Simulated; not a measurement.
**Calculated coordination and 14N quadrupole coupling for Ti4AlN3 at a changed volume**

Cell: a structure deposited in the COD, relaxed with PBE at fixed cell and then changed (volume scaled by 0.98, ions relaxed).

```cif
data_Ti4AlN3
_symmetry_space_group_name_H-M 'P6_3/mmc'
_symmetry_Int_Tables_number 194
_cell_length_a 2.9709
_cell_length_b 2.9709
_cell_length_c 23.2390
_cell_angle_alpha 90.000
_cell_angle_beta 90.000
_cell_angle_gamma 120.000
loop_
_atom_site_label
_atom_site_type_symbol
_atom_site_symmetry_multiplicity
_atom_site_Wyckoff_symbol
_atom_site_fract_x
_atom_site_fract_y
_atom_site_fract_z
Ti1 Ti 4 e 0.0000 0.0000 0.1549
Ti5 Ti 4 f 0.3333 0.6667 0.0540
Al Al 2 c 0.3333 0.6667 0.2500
N11 N 2 a 0.0000 0.0000 0.0000
N13 N 4 f 0.6667 0.3333 0.1060
```

One atom of each set is listed.

Computed with an electronic-structure code: DFT, PBE, plane waves and PAW, scalar-relativistic, 420 eV cutoff, Γ-centred 14×14×2 k-points, Fermi–Dirac smearing 0.05 eV.

Q(14N) = 20.44 mb.

Problem. Rank these N sites by |C_Q|, smallest first.
A. N13: 6 Ti at 2.06–2.10 Å
B. N11: 6 Ti at 2.13 Å

Solution. A (0.079 MHz, η = 0.00), B (0.151 MHz, η = 0.00).

An axis of threefold or higher order runs through N13 and N11, so V_zz lies along it and η is zero.

With no gap above 0.1 eV, as in a metal, the gradients converge slowly in k; expect changes of a tenth or more on a denser mesh. At this changed cell the PBE pressure is 5 GPa.

The run behind this (16 atoms in its input) took 27 s on 4 threads of Intel Xeon Platinum 8259CL (Skylake/Cascade Lake), with a peak memory of 1.1 GiB. Command: `dft run input.yaml --threads 4 --pin off --max-ram 8192MiB --backend cpu --events-out ev --progress --plain --runs-dir out`. The host was shared with other jobs. The program was a development build.
